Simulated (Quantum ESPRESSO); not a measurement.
## GaF: zone-centre phonons and dielectric response under several settings

```xyz
2
Lattice="0.0000 2.5770 2.5770 2.5770 0.0000 2.5770 2.5770 2.5770 0.0000" Properties=species:S:1:pos:R:3 pbc="T T T"
Ga    1.2885    1.2885    1.2885
F     0.0000    0.0000    0.0000
```

The cell was built by a generator and needn't be a form met in nature.

All runs used Quantum ESPRESSO 7.5; potentials PseudoDojo 0.4.1 SR PBE standard; k mesh 6 × 6 × 6, shifted; no spin polarisation; cutoff 1143 eV; occupations smeared at first, fixed for the response.

```csv
level,geometry,volume (Å³/atom),pressure (GPa),lowest optical mode without the field (cm⁻¹),highest mode with the field (cm⁻¹),ε∞ (mean),ε0 (mean)
PBE,relaxed at -3 GPa,22.90,0.1,67,214,3.89,39.8
PBE,relaxed at 0 GPa,21.77,1.6,88,220,4.21,26.1
PBE,relaxed at 3 GPa,?,3.7,?,?,?,?
```

What stands in the row left open?

Volume 20.58 Å³/atom; lowest optical mode without the field 110 cm⁻¹; highest mode with the field 226 cm⁻¹; ε∞ 4.66; ε0 19.8.

Caveats: the volume moved by over 15 % at a fixed basis, so the end points are rough; the cell is more than 3 GPa from zero pressure, which shifts response properties (some runs).

For the row left open. Caveat: the volume moved by over 15 % at a fixed basis, so the end points are rough; the cell is more than 3 GPa from zero pressure, which shifts response properties.

Cost: 3 timed runs behind this (PBE phonon) needed 15 to 16 min of wall time each, on one thread of Arm Neoverse V2. The hosts were shared, so the times are rough.
